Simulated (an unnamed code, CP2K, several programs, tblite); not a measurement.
Energy against volume for BaSrO2 as one 4-atom ordering (R-3m) on the rocksalt lattice, at fixed shape and fractional coordinates, computed by several methods (PBE and r2SCAN, where shown, with plane waves in the unnamed code); the cell shown is that of r2SCAN. With free coordinates or axes held, a curve is too stiff, and on another method's shape its minimum isn't the method's own volume. The symmetry is R-3m (No. 166, trigonal); a = 3.776 Å, c = 18.620 Å in the conventional setting, 19.16 Å³ an atom. Sr has 6 O at 2.62 Å; Ba has 6 O at 2.73 Å; O has 3 Sr at 2.62 Å and 3 Ba at 2.73 Å. Values at 0 K without nuclear motion; spin polarisation is off, and the phase may be a hypothetical one. Energies count from each curve's lowest point; fits are third-order Birch-Murnaghan.

```
CELL_PARAMETERS angstrom
1.88792 1.08999 6.20667
-1.88792 1.08999 6.20667
0.00000 -2.17998 6.20667
ATOMIC_POSITIONS crystal
Sr 0.00000 0.00000 0.00000
Ba 0.50000 0.50000 0.50000
O 0.25518 0.25518 0.25518
O 0.74482 0.74482 0.74482
```

light PBE (260 eV, its own mesh), on the shape of the cell shown:
```tsv
V (Å³/atom)	E (meV/atom)
17.626	56.45
18.392	24.05
19.158	0.00
19.925	6.72
20.691	16.40
21.457	40.30
```
The points scatter about a smooth fit, as a low cutoff and a light mesh can make them, so no fit is quoted.

Q: PBE, on the shape of its own relaxed cell, gives
```
V (Å³/atom)  E (meV/atom)
     18.346         18.85
     18.931          4.48
     19.517          0.00
     20.102          3.88
     20.688         14.88
```
What equilibrium volume and bulk modulus follow?

A: V₀ = 19.52 Å³ an atom and B₀ = 76 GPa.

Q: r2SCAN, on the shape of its own relaxed cell, gives
```
V (Å³/atom)  E (meV/atom)
     18.009         20.35
     18.584          4.83
     19.158          0.00
     19.733          4.22
     20.308         16.13
```
What equilibrium volume and bulk modulus follow?

A: V₀ = 19.16 Å³ an atom and B₀ = 84 GPa.

Q: PBE/DZVP (CP2K), on the shape of the cell shown, gives
```tsv
V (Å³/atom)	E (meV/atom)
16.859	153.45
18.009	52.67
19.158	6.17
20.308	0.00
21.457	21.83
```
What equilibrium volume and bulk modulus follow?

A: V₀ = 19.95 Å³ an atom and B₀ = 76 GPa.

GFN2-xTB (tblite), on the shape of the cell shown, as a cluster of 108 atoms at the zone centre:
```tsv
V (Å³/atom)	E (meV/atom)
16.859	0.00
18.009	90.44
19.158	186.24
20.308	284.64
21.457	384.16
```
This method gives a far smaller gap than DFT in a full basis, or none.
The lowest point is an end point, so the minimum isn't bracketed.

Spin-orbit coupling is left out.

Wall times, where recorded: PBE single point in the unnamed code (11 runs, 4 atoms), 0.7 to 2.3 s each on 2 threads; r2SCAN single point in the unnamed code (5 runs, 4 atoms), 4.8 to 5.4 s each on 2 threads. They ran on Arm Neoverse V1. The times give a sense of scale. The hosts were shared, so the times are rough. The unnamed code was a development build.
